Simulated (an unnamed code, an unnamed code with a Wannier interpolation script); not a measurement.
Planning a run of the unnamed code on Te2Mo (2H monolayer). The input:

```yaml
crystal:
  lattice:
    - [3.5550802469, 0.0, 0.0]
    - [-1.7775401235, 3.0787898063, 0.0]
    - [0.0, 0.0, 30.4]
  atoms:
    - { symbol: Mo, position: [0.3333333333, 0.6666666667, 0.5] }
    - { symbol: Te, position: [0.6666666667, 0.3333333333, 0.5594712087] }
    - { symbol: Te, position: [0.6666666667, 0.3333333333, 0.4405287913] }
  periodic: [true, true, false]
kpoints:
  mp_grid: { grid: [12, 12, 1] }
hamiltonian:
  xc: pbe
scf:
  occupations: { method: fixed }
gw:
  n_empty_bands: 251
  ecut_chi: 48
  qp_bands: [v7, c4]
  screening: { model: godby_needs }
```

```sh
dft run input.yaml --threads 12 --pin off --max-ram 27648MiB --backend cpu --events-out ev --progress --plain --runs-dir out
```

Estimate wall time and host memory on 12 threads of Intel Xeon 6975P-C (Granite Rapids), shared host.

It took 5.3 min; on shared hardware allow 2.7 min to 11 min. Peak host memory was 5.8 GiB. The sizes that set the cost: 6407 plane waves a state, 19 irreducible k points, 274 bands summed, 227 plane waves in the screening and 7 SCF cycles.

The screening grows as filled bands × empty bands × pairs of k points, times the square of the screening basis for the matrix.

[Paths, hosts, dates, memory and timing lines, banners, echoed tables and standing remarks are left out of the program output.]

[Logs are printed without paths, hosts, clocks, repeated set-up lines and the standing remarks that a program may print on its own settings, such as how far it seeks lower states.]

[Runs of the session that timed out or met a known fault of the program may be left out.]

[Hosts, paths, dates, database ids (printed as entryN), source tags and the programs' standing remarks are cut or masked in the printed files.]
